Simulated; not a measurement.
Computed with an electronic-structure code, DFT PBE, scalar-relativistic, plane waves, PAW. All cells share a 420 eV cutoff and Γ-centred k meshes spaced about 0.3 Å⁻¹ or finer (0.25 for metals, 2π included). No spin polarisation.

All energies are static (0 K, no zero-point motion).

Compare these two cells of In₇O, each relaxed at this level.

A.

```xyz
8
Lattice="0.0000 4.8235 4.8235 4.8235 0.0000 4.8235 4.8235 4.8235 0.0000" Properties=species:S:1:pos:R:3 pbc="T T T"
In    7.1889    4.8235    4.8235
In    2.4581    4.8235    4.8235
In    4.8235    2.4581    4.8235
In    4.8235    7.1889    4.8235
In    4.8235    4.8235    2.4581
In    4.8235    4.8235    7.1889
In    2.4117    2.4117    2.4117
O     0.0000    0.0000    0.0000
```

B.

```xyz
8
Lattice="3.3492 0.0000 0.0000 -1.6746 2.9005 0.0000 0.0000 0.0000 20.2991" Properties=species:S:1:pos:R:3 pbc="T T T"
In    0.0000    1.9337    1.5373
In    1.6746    0.9668   18.7618
In    1.6746    0.9668   12.9336
In    0.0000    0.0000   10.1495
In    0.0000    1.9337    7.3655
In    1.6746    0.9668    4.4868
In    0.0000    1.9337   15.8122
O     0.0000    0.0000    0.0000
```

Question: Which form is favoured at zero pressure, and by what margin per atom?

Answer: B is lower, by 126 meV/atom. A has space group F-43m (No. 216), 28.1 Å³/atom and no gap on its mesh; B has space group P-3m1 (No. 164), 24.6 Å³/atom and no gap. Counting In atoms around O (those within 1.25 times the shortest such distance or 1.15 times the sum of covalent radii; the shortest distance is added where it is long for a bond), A and B both have O 6 from 2.5 Å. The denser one is the lower, and pressure would at first widen the difference. Both come from trial cells of a structure search.

Trial moments fell under 0.15 μB along the way in F-43m and P-3m1; another start might hold them. B has imaginary phonons (to 27i cm⁻¹ on its k mesh, which matters in a metal), so it may be a saddle point. Other cells relaxed within their symmetry can be saddle points.

Oxygen sits in an octahedron of indium in both cells, with similar In–O distances, so the 126 meV/atom in favour of B probably comes mainly from the metal framework. In B the indium forms complete close-packed layers, with oxygen filling the octahedral holes of a single interlayer gap. A is also derived from a cubic close-packed indium lattice, but with an ordered set of metal sites left empty, which accounts for its larger volume and costs In–In bonding. Its oxygens are well separated, whereas those in B share a layer with edge-sharing octahedra. That crowding should raise the repulsion between oxide-like ions, yet it evidently does not outweigh the gain from an intact metal lattice. This fits the composition: oxygen can bind only a small part of the indium valence electrons, leaving most for delocalised metallic bonding. The ordering concerns these two arrangements only and does not show that In₇O would resist separation into indium metal and In₂O₃, the familiar stable oxide.

Wall time of the runs, where recorded: PBE single point (4 runs, 8 atoms), 34 to 54 s each on one thread; PBE cell relaxation (2 runs, 8 atoms), 2.9 to 5.3 min each on one thread; PBE phonon run, 12 min on 3 threads. They ran on Intel Xeon at 2.5 GHz (Skylake/Cascade Lake). Launch command of the longest: `dft run input.yaml --threads 3 --pin off --max-ram 7680MiB --backend cpu --events-out ev --progress --plain --runs-dir out`. The times give a sense of scale, and aren't a controlled comparison. The hosts were shared, and the program was a development build.
